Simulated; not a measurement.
Crystal: TiAs.

```
CELL_PARAMETERS angstrom
3.58633 0.00000 0.00000
0.00000 3.58633 0.00000
0.00000 0.00000 2.80932
ATOMIC_POSITIONS crystal
Ti 0.00000 0.00000 0.00000
As 0.50000 0.50000 0.00000
```

The cell was built by a generator and needn't be a form met in nature.

| Quantity | Value |
| --- | --- |
| Program | unnamed code |
| Task | relaxation of cell and atoms |
| Functional | LDA |
| Potentials or basis | built-in PAW |
| Cutoff | 420 eV (not typed: the program's choice for these potentials) |
| k mesh | 8 × 8 × 9 |
| Occupations | fermi-dirac, width 0.05 eV |
| Spin | no spin polarisation |
| Hubbard terms | Ti d U = 5 eV |

At the start: volume 18.07 Å³/atom.

Where does the relaxation end?

It ends after 8 steps and the volume is 20.21 Å³/atom (+11.9 %); space group P4/mmm (No. 123, to 0.05 Å).

Step by step:
```
step  energy change (eV)  largest force (eV/Å)  volume (Å³)
   1              0.0000                0.0000        36.13
   2             -0.0982                0.0000        38.73
   3             -0.1098                0.0000        40.20
   4             -0.1104                0.0000        40.30
   5             -0.1104                0.0000        40.31
   6             -0.1131                0.0000        40.31
   7             -0.1132                0.0000        40.42
   8             -0.1132                0.0000        40.42
```

Final structure:
```cif
data_structure
_symmetry_space_group_name_H-M 'P 1'
_symmetry_Int_Tables_number 1
_cell_length_a 3.6674
_cell_length_b 3.6674
_cell_length_c 3.0053
_cell_angle_alpha 90.000
_cell_angle_beta 90.000
_cell_angle_gamma 90.000
_cell_volume 40.42
loop_
_atom_site_label
_atom_site_type_symbol
_atom_site_fract_x
_atom_site_fract_y
_atom_site_fract_z
_atom_site_occupancy
Ti1 Ti 0.00000 0.00000 0.00000 1
As1 As 0.50000 0.50000 0.00000 1
```

Caveat: the plane-wave basis is chosen anew once the cell has moved, so the energies of steps on either side of that aren't comparable; U without spin polarisation on a metal has little footing; the PAW data sets come from PBE, with cores solved anew for the run's functional, which leaves a small shift of forces and pressure; the U is typed as a test and isn't derived for this compound.

The LDA+U cell relaxation behind this (2 atoms in its input) needed 33 s on 2 threads of Intel Xeon Platinum 8259CL (Skylake/Cascade Lake), with a peak memory of 0.45 GiB. Launch command: `dft run input.yaml --threads 2 --pin off --max-ram 5632MiB --backend cpu --events-out ev --progress --plain --runs-dir out`. The host was shared with other jobs. The program was a development build.
